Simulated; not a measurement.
HfOS as a Janus 2H monolayer, relaxed with r2SCAN. In-plane lattice: a = 3.298 Å, b = 3.298 Å, γ = 120.0°; thickness between the outer nuclei 2.68 Å. Around Hf lie 3 O at 2.14 Å and 3 S at 2.55 Å; around O lie 3 Hf at 2.14 Å and 1 S at 2.68 Å; around S lie 3 Hf at 2.55 Å and 1 O at 2.68 Å.

The axes x, y and z are those of this cell:
```xyz
3
Lattice="3.2983 0.0000 0.0000 -1.6492 2.8564 0.0000 0.0000 0.0000 30.3042" Properties=species:S:1:pos:R:3 pbc="T T F"
Hf    0.0000    1.9043    9.2373
O     1.6492    0.9521   10.2228
S     1.6492    0.9521    7.5399
```
Periodic in the plane only; c spans the vacuum.

Unstrained: With PBE the valence top lies at Γ and the conduction bottom at Γ–M (0.85 of the way from Γ), 1.258 eV higher; the smallest vertical gap, at M, is 1.831 eV. r2SCAN gives an indirect gap of 1.572 eV, from Γ to Γ–M (0.85 of the way from Γ); the least direct gap is 2.184 eV at M. The HSE06 gap is indirect, 2.059 eV (Γ to M), below the direct gap of 2.745 eV at Γ–M (0.85 of the way from Γ). Meshes: PBE 12×12×1, r2SCAN 12×12×1, HSE06 6×6×1. Strains are changes of length per length, and xy shears are angles. After each strain the atoms were relaxed again with r2SCAN within the symmetry that the strain leaves, so tilts or polar shifts that break it weren't tested; points keep the names that they have in the unstrained zone. Values at 0 K without nuclear motion; spin polarisation is off, and the phase may be a hypothetical one.

(1) Estimate what uniaxial +2.5 % along x, other directions held does to the gap.

(2) Estimate what xy shear, engineering strain (angle) -5.0 % does to the gap.

(3) Apply in-plane biaxial +3.0 %. How far does the gap move, against the unstrained cell?

(4) Estimate what uniaxial -2.0 % along y, other directions held does to the gap.

(5) Order the strained cells by their HSE06 gap, smallest first.
A. in-plane biaxial +3.0 %
B. xy shear, engineering strain (angle) -5.0 %
C. uniaxial +2.5 % along x, other directions held
D. uniaxial -2.0 % along y, other directions held

Results:

(1) PBE: the gap goes from 1.258 to 1.267 eV (+0.009 eV); with r2SCAN the top three valence levels at Γ, grouped 2+1 from the top over 1278 meV, become 1+1+1 over 1170 meV. r2SCAN: the gap goes from 1.572 to 1.584 eV (+0.012 eV). HSE06: the gap goes from 2.059 to 2.072 eV (+0.013 eV). The r2SCAN energy rises by 8.2 meV an atom.

(2) PBE: the gap goes from 1.258 to 1.007 eV (-0.251 eV); the edges go from Γ → Γ–M (0.85) to Γ → (0.448, -0.443, 0). r2SCAN: the gap goes from 1.572 to 1.303 eV (-0.269 eV); the edges go from Γ → Γ–M (0.85) to Γ → (0.448, -0.443, 0). HSE06: the gap goes from 2.059 to 1.778 eV (-0.281 eV). The r2SCAN energy rises by 10.6 meV an atom.

(3) PBE: the gap goes from 1.258 to 1.515 eV (+0.257 eV); the edges go from Γ → Γ–M (0.85) to Γ → Γ–M (0.92); with r2SCAN the top three valence levels at Γ, grouped 2+1 from the top over 1278 meV, become 2+1 over 792 meV. r2SCAN: the gap goes from 1.572 to 1.836 eV (+0.264 eV); the edges go from Γ → Γ–M (0.85) to Γ → M. HSE06: the gap goes from 2.059 to 2.338 eV (+0.279 eV). The r2SCAN energy rises by 33.1 meV an atom.

(4) PBE: the gap goes from 1.258 to 1.053 eV (-0.205 eV); the edges go from Γ → Γ–M (0.85) to Γ → (0.422, 0.005, 0). r2SCAN: the gap goes from 1.572 to 1.358 eV (-0.214 eV); the edges go from Γ → Γ–M (0.85) to Γ → (0.422, 0.005, 0). HSE06: the gap goes from 2.059 to 1.835 eV (-0.224 eV). The r2SCAN energy rises by 5.8 meV an atom.

(5) B (1.78 eV), D (1.84 eV), C (2.07 eV), A (2.34 eV).

No spin-orbit coupling is included; it can move band edges with weight on the heavy atoms by tenths of an eV.

Where an edge lies off the special points, it is a point of the mesh or the k point where a search put PBE's edge or least direct gap, reused for the other functionals, whose own edges may lie a little apart.

Coordinates of k points refer to the reciprocal vectors of the primitive cell of the runs.

The meshes of the hybrids are coarse, so their gaps aren't converged to the digits shown.

For some runs the program warns that the potential is rough where the density is thin, which bears on empty states near the vacuum.

The splittings at Γ are without spin-orbit coupling, which regroups them where it is of like size.

Wall times with 3 atoms in the input: PBE single point (5 runs), 3 to 9.8 s each; r2SCAN single point (5 runs), 6.5 to 24 s each; HSE06 single point (5 runs), 68 s to 5 min each. They ran on 4 threads of Intel Xeon 6975P-C (Granite Rapids). Launch command: `dft run input.yaml --threads 4 --pin off --max-ram 5529MiB --backend cpu --events-out ev --progress --plain --runs-dir out`. Each time covers all that its run computed. The hosts were shared with other jobs. The program was a development build.
